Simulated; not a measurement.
**GdSi₂Ir₂: reading a single point**

```xyz
5
Lattice="0.0000 4.1237 0.0000 4.1237 0.0000 0.0000 2.0619 2.0619 -5.0730" Properties=species:S:1:pos:R:3 pbc="T T T"
Si    2.0619    2.0619   -1.2987
Si    4.1237    4.1237   -3.7743
Ir    2.0619    4.1237   -2.5365
Ir    4.1237    2.0619   -2.5365
Gd    0.0000    0.0000    0.0000
```

Level: PBE, collinear spin; 420 eV; 6×6×6 Γ-centred mesh; tetrahedron occupations; fixed geometry.

Magnetic state (reached from a saved solution, and it need not be the lowest): Gd5 up.

Stress: The pressure is -2.5 GPa (compression positive), so with the atoms held at these fractions the cell would first shrink; the forces are large, so a full relaxation may end otherwise.
Moments: Gd5 +6.97 μB of spin moment in Bader basins; net size 7.00 μB a cell.
Electronic structure: It is a metal, with about 1.8 states/eV a cell as the mean within 0.25 eV of the Fermi level, mostly Gd d (29 %), Ir d (27 %) and Si p (18 %).
Formation energy: -1.06 eV an atom against the elements' usual phases (free molecules for gases, crystals otherwise, with no correction for O₂ or N₂), so it is bound against them; other compounds may still compete. Relaxing would lower it.
Forces: The largest is on Si2 (and as large on other atoms): 0.85 eV/Å, components (0.00, 0.00, -0.85). It makes 121° with the line to a nearest neighbour, Ir3 at 2.40 Å.

Origin: a known structure type with other elements, at an estimated volume, so it need not be a known compound. Caveats: empty levels are not fully converged; forces and stress under tetrahedra may miss the slope of the energy; f shells without a U or exact exchange are poorly placed.

Timing: the run behind this (5 atoms in its input) took 1.9 min of wall time on one thread (processor not recorded). The program was a development build.
